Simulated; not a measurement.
**Relaxation of CrAs**

The start is CrAs, a structure type of another compound, with these elements put in. Where does it settle when we relax cell and atoms, and what is it like there?

All numbers below are computed with an electronic-structure code (DFT, PBEsol, spin-orbit coupling, plane waves, PAW).

## 1. The structure

The structure is cubic, space group F-43m (No. 216). Conventional cell: a = 5.561 Å, b = 5.561 Å, c = 5.561 Å, α = 90.00°, β = 90.00°, γ = 90.00°. Around Cr (site symmetry -43m) lie 4 As at 2.41 Å. Around As (site symmetry -43m) lie 4 Cr at 2.41 Å.

The coordinates stand in the input below.

It starts from an earlier solution of the starting cell (checkpoint.read).

## 2. The relaxation

The input, input.yaml:

```yaml
crystal:
  lattice:
    - [0.0, 2.78069668, 2.78069668]
    - [2.78069668, 0.0, 2.78069668]
    - [2.78069668, 2.78069668, 0.0]
  atoms:
    - { symbol: Cr, position: [0.0, 0.0, 0.0], spin: 3, spin_axis: [0.2795, -0.68306, -0.67477] }
    - { symbol: As, position: [0.25, 0.25, 0.25] }
kpoints:
  mp_grid: { grid: [7, 7, 7], shift: [0, 0, 0] }
magnetization:
  noncollinear: true
  spin_orbit: true
scf:
  occupations: { method: fermi_dirac }
  lower_state_search: "off"
hamiltonian:
  pseudopotentials: { kind: paw_fr }
  xc: pbesol
basis:
  ecutwfc: 420
  fft_grid_basis: typed
relax:
  max_steps: 40
  cell: { p_target: 0.0 }
  f_tol: 0.03
output:
  forces: true
  stress: true
  eigenvalues: true
  bader: true
  populations: true
  elf: true
  write_potential: true
  volumetric_format: npy
  dos:
    e_range: [-12, 8]
    de: 0.05
    projected: { site_lists: { As: [As], Cr: [Cr] } }
    method: { smearing: { sigma: 0.1, scheme: gaussian } }
  write_density: true
checkpoint:
  read: saved_state
```

Command:

```bash
dft run input.yaml --threads 2 --pin off --max-ram 3584MiB --backend cpu --events-out ev --progress --plain --runs-dir out
```

The log of the run (excerpt; [...] marks lines left out):

```text
Warning: checkpoint.read: basis.xc_grid differs: saved 1, current 2 (points along each axis for each point of the dense box; where the key is left out runs that use forces, runs that use the stress, dielectric runs by a finite field, finite-displacement phonons, runs of [...]
Warning: RAYON_NUM_THREADS=2 ignored (pool sized by the plan → 2); use --threads N
[...]
Pseudopotentials: kind: paw_fr
Pseudopotential: Cr, paw_fr, valence charge 14, recommended cutoff 420 eV (normal), Cr.paw#standard-fr
Pseudopotential: As, paw_fr, valence charge 15, recommended cutoff 420 eV (normal), As.paw#standard-fr
Functional definition: PBEsol
[...]
Crystal: 2 atoms, lattice volume = 43.002 Å³
Basis set: ecut = 420 eV, 869 PW (Γ), exchange–correlation on 54×54×54 points (8 copies of the dense FFT grid, shifted against one another)
Bands: 38, of which v1, the nominal top of the filled ones, is band 29 counted from 1 (28 counted from 0)
Symmetry: 1 space group operations
Magnetic group: BNS 1.1 (UNI 1), of the structure as read, at distance tolerance 3.5e-5 Å
k-points: 343
Projection manifold: j_resolved (fully-relativistic pseudo-atomic orbitals)
[...]
Starting moments: Σ|m| = 3 μB on 1 of 2 sites; this step starts from the density that it was given
[...]
SCF iter   1: F=—  HF=-8161.642322 eV  |F-HF|=—  |Δ(HF+E_count)|=         —  Δρ=2.97e-3  dr2=6.53e-4  dr2_m=1.86e-3  ethr=7.47e-6  |M|=2.95e0 ∫|m|=3.48e0 μB  |m|>n=0.0e0 m-floor=0.0e0 τ_xc=1.7e-3 mc-row=0.0e0  β_m=1.00  ⟨swp⟩=2.0  Hψ=82493  notcnv=0
[...]
spin=Noncollinear: Kerker preconditioning applied to the charge; magnetization (m_x, m_y, m_z) channels mix plain (no charge-response kernel on spin).
[...]
spin-set hold released at iteration 8 (site moments contracting): the magnetisation degrees of freedom join the quasi-Newton model from the next iteration; the mixer history was flushed
[...]
relax step   1: F+E_penalty+E_count = -8161.67189925 eV  Δ(F+E_penalty+E_count) = +0.000e0 eV  max|allowed force component| = 1.170e-4 eV/Å  Δτ_max = 0.0000 Å  P = -0.525 GPa  Ω = 43.002 Å³  (12 SCF iters, dr2 threshold 1.00e-7 eV, accepted)
[...]
relax step   2: F+E_penalty+E_count = -8161.67244591 eV  Δ(F+E_penalty+E_count) = -5.467e-4 eV  max|allowed force component| = 6.164e-5 eV/Å  Δτ_max = 0.0000 Å  P = -0.177 GPa  Ω = 42.776 Å³  energy of the carried Pulay correction = +5.114e-5 eV  (5 SCF iters, dr2 threshold 2.00e-7 eV, accepted)
[...]
relax step   3: F+E_penalty+E_count = -8161.67253668 eV  Δ(F+E_penalty+E_count) = -9.077e-5 eV  max|allowed force component| = 3.098e-5 eV/Å  Δτ_max = 0.0000 Å  P = -0.003 GPa  Ω = 42.662 Å³  energy of the carried Pulay correction = +7.709e-5 eV  (5 SCF iters, dr2 threshold 7.88e-8 eV, accepted)
[...]
Projection manifold: j_resolved (fully-relativistic pseudo-atomic orbitals)
[...]
spin=Noncollinear: Kerker preconditioning applied to the charge; magnetization (m_x, m_y, m_z) channels mix plain (no charge-response kernel on spin).
SCF iter   2: F=—  HF=-8161.672227 eV  |F-HF|=—  |Δ(HF+E_count)|=   9.20e-5  Δρ=7.33e-4  dr2=2.77e-4  dr2_m=1.05e-4  ethr=1.53e-6  |M|=2.93e0 ∫|m|=3.45e0 μB  |m|>n=0.0e0 m-floor=0.0e0 τ_xc=4.8e-4 mc-row=0.0e0  β_m=0.65  ⟨swp⟩=1.0  Hψ=13034  notcnv=0
```

## 3. The output, continued

Output, continued (excerpt; [...] marks lines left out):

```text
SCF iter   3: F=—  HF=-8161.672347 eV  |F-HF|=—  |Δ(HF+E_count)|=   1.20e-4  Δρ=1.31e-4  dr2=8.54e-6  dr2_m=8.21e-7  ethr=9.55e-7  |M|=2.93e0 ∫|m|=3.45e0 μB  |m|>n=0.0e0 m-floor=0.0e0 τ_xc=4.8e-4 mc-row=0.0e0  β_m=0.80  ⟨swp⟩=2.0  Hψ=22718  notcnv=0
[...]
relax step   4: F+E_penalty+E_count = -8161.67235017 eV  Δ(F+E_penalty+E_count) = +1.865e-4 eV  max|allowed force component| = 4.194e-2 eV/Å  Δτ_max = 0.0105 Å  P = -0.008 GPa  Ω = 42.660 Å³  energy of the carried Pulay correction = +7.764e-5 eV  (9 SCF iters, rejected (line search))
[...]
relax step   5: F+E_penalty+E_count = -8161.67253670 eV  Δ(F+E_penalty+E_count) = -2.005e-8 eV  max|allowed force component| = 3.070e-5 eV/Å  Δτ_max = 0.0000 Å  P = -0.003 GPa  Ω = 42.662 Å³  energy of the carried Pulay correction = +7.709e-5 eV  (6 SCF iters, accepted)
[...]
  F+E_penalty+E_count = -8161.67247529 eV   max|allowed force component| = 3.074e-5 eV/Å   (the final SCF, on the basis selected at the relaxed cell)
  cell:  # Å, volume = 42.6623 Å³
    - [2.7768082406502767e-5, 2.7733018607930178, 2.7733031929308956]
    - [2.7733935750131913, -1.959026897972333e-5, 2.773350551282282]
    - [2.7733937487936395, 2.7733493929248523, -1.9764049428178018e-5]
  atoms:
    - { symbol: Cr, position: [6.585202353019116e-6, -3.587294709079769e-6, -3.6241320440078295e-6] }
    - { symbol: As, position: [0.24999341479764697, 0.250003587294709, 0.2500036241320439] }
--- Löwdin populations: 2 sites ---
  site symbol       q [e]
     0     Cr     13.4427
     1     As     15.4564
  spilling = 0.003477 (of n_electrons = 29.000000)
--- Bader charges: 2 sites ---
  site symbol  charge [e]  shift [e]  m_x [muB]  m_y [muB]  m_z [muB]
     0     Cr      0.8360     0.0004     0.8577    -2.0966    -2.0703
     1     As     -0.8360     0.0004    -0.0384     0.0938     0.0926
  estimated error of the sums over rays = 4.9e-4 e
```

It took 10 min on 2 threads of Arm Neoverse V1, shared host; peak memory 1.2 GiB.

Relaxation path:

```csv
step,energy from step 1 (eV/cell),largest force component (eV/Å),pressure (GPa),volume (Å³)
1,0.0000,0.0001,-0.52,43.00
2,-0.0005,0.0001,-0.18,42.78
3,-0.0006,0.0000,0.00,42.66
4x,-0.0005,0.0419,-0.01,42.66
5,-0.0006,0.0000,0.00,42.66
6,-0.0006,0.0000,-0.01,42.66
```

Step 1 is the start. Step 6 repeats the geometry before on a plane-wave basis chosen anew for that cell, so the energy can jump there without any move; the table keeps such jumps. 1 step was tried and not accepted (marked x).

| input's cell | before | after | change |
| --- | --- | --- | --- |
| a (Å) | 3.932 | 3.922 | -0.3 % |
| b (Å) | 3.932 | 3.922 | -0.3 % |
| c (Å) | 3.932 | 3.922 | -0.3 % |
| volume (Å³/atom) | 21.50 | 21.33 | -0.8 % |

## 4. States by energy

States per cell by energy window, from dos.tsv and pdos.tsv (Gaussian smearing of 0.1 eV; eV from the Fermi level):

```csv
from,to,total,As p,Cr d
-5.0,-4.0,0.89,0.58,0.20
-4.0,-3.0,1.77,1.05,0.57
-3.0,-2.0,2.12,1.10,0.95
-2.0,-1.0,3.23,0.83,2.34
-1.0,0.0,0.94,0.15,0.68
0.0,1.0,1.57,0.36,1.09
1.0,2.0,2.86,0.46,2.21
2.0,3.0,1.52,0.41,0.97
3.0,4.0,0.87,0.30,0.49
```

## 5. Populations, charges, moments

By element, from the tables in the log (a charge is positive for electrons lost): Löwdin charges also hold the electrons that the projection spills.

```csv
element,atoms,Bader charge (e),Bader volume (Å³),Löwdin charge (e),"Bader moment, size (μB)"
Cr,1,+0.84,14.7,+0.56,3.07
As,1,-0.84,28.0,-0.46,0.14
```

Löwdin charges rest on a small set of atomic orbitals that misses 0.3 % of the electrons, so they need not add up to the cell's charge and can differ from Bader's even in sign.

The main site moments: Cr1 along (0.28, -0.68, -0.67).

## 6. Maps of the fields

Maps in the plane spanned by a and b at height 1.000 along c (axes of the input's cell), one cell: a runs left to right (12 points from zero), b bottom to top (12 points), 60° apart. Near the nuclei they are pseudo-fields. The spin map shows the y component.

Valence density. Ten steps from '0' (0.04 e/Å³) to '9' (22.80 e/Å³), finer at the low end (step k begins (100^(k/10) - 1)/99 of the way up):
```
886210000126
565210000012
233210000001
112110000000
112211000000
112221100000
112222110000
112232211111
212222221222
532222222356
863111111368
985211111258
```

Spin density. Values in e/Å³, 12 rows by 12 columns:
```
-1.74 -1.74 -0.64 -0.15 -0.04 -0.01  0.00  0.00 -0.01 -0.04 -0.15 -0.64
-0.42 -0.65 -0.42 -0.15 -0.05 -0.02 -0.01  0.00 -0.01 -0.02 -0.05 -0.15
-0.09 -0.14 -0.14 -0.09 -0.04 -0.02 -0.01  0.00  0.00 -0.01 -0.02 -0.04
-0.02 -0.04 -0.04 -0.04 -0.02 -0.01 -0.01  0.00  0.00  0.00 -0.01 -0.01
 0.00  0.00  0.00  0.00  0.00  0.00  0.00  0.00  0.00  0.00  0.00  0.00
 0.00  0.01  0.02  0.02  0.02  0.01  0.00  0.00 -0.01 -0.01 -0.01  0.00
 0.00  0.01  0.03  0.03  0.03  0.03  0.01  0.00 -0.01 -0.02 -0.02 -0.01
-0.02  0.00  0.02  0.03  0.04  0.03  0.02  0.00 -0.02 -0.04 -0.05 -0.04
-0.09 -0.04  0.00  0.02  0.03  0.03  0.02  0.00 -0.04 -0.09 -0.15 -0.15
-0.42 -0.14 -0.04  0.00  0.02  0.03  0.02  0.00 -0.04 -0.14 -0.42 -0.64
-1.74 -0.65 -0.14 -0.04  0.00  0.01  0.01  0.00 -0.04 -0.14 -0.65 -1.74
-3.18 -1.74 -0.42 -0.09 -0.02  0.00  0.00  0.00 -0.02 -0.09 -0.42 -1.74
```

Atoms within 0.2 Å of the plane, in fractions of a and b: Cr at (0.00, 1.00).

At the density minimum on some short contacts:

```csv
contact,length (Å),minimum at (fraction),density (e/Å³)
Cr1–As2,2.402,0.47,0.504
```

## 7. Summary of results

| quantity | value |
| --- | --- |
| moves | 3 |
| energy gained | 0.3 meV/atom |
| largest move | 0.00 Å |
| space group (0.01 Å), before / after | F-43m / F-43m |
| cell | a = 3.922 Å, b = 3.922 Å, c = 3.922 Å, α = 60.00°, β = 60.00°, γ = 60.00° |
| volume | 21.33 Å³/atom (-0.8 %) |
| pressure at the end | -0.01 GPa |
| formation energy (elements from separate runs) | 0.40 eV/atom |
| character | metal |
| density of states, mean within 0.25 eV of the Fermi level | 1.2 per eV per cell |
| Bader charges | Cr +0.84, As -0.84 e |
| net moment | 2.93 μB per cell |
| largest moment | 3.07 μB on Cr (Bader basin) |

What this shows: The volume shrank by 0.8 %, and the atoms end where they began within the cell. It is a metal; within 0.25 eV of the Fermi level the density of states averages 1.2 per eV per cell, mostly Cr d (69 %) and As p (21 %). Against the elements' reference phases (Cr bcc, As grey arsenic (A7); separate runs with the same functional) the formation energy is 0.40 eV per atom, so at this geometry it is not bound against them. Spin sits on Cr (3.07 μB); with one magnetic atom in the cell, no antiferromagnetic order can form, so the run doesn't settle the real magnetic state.

Keep in mind: one start, so the state may not be the lowest.
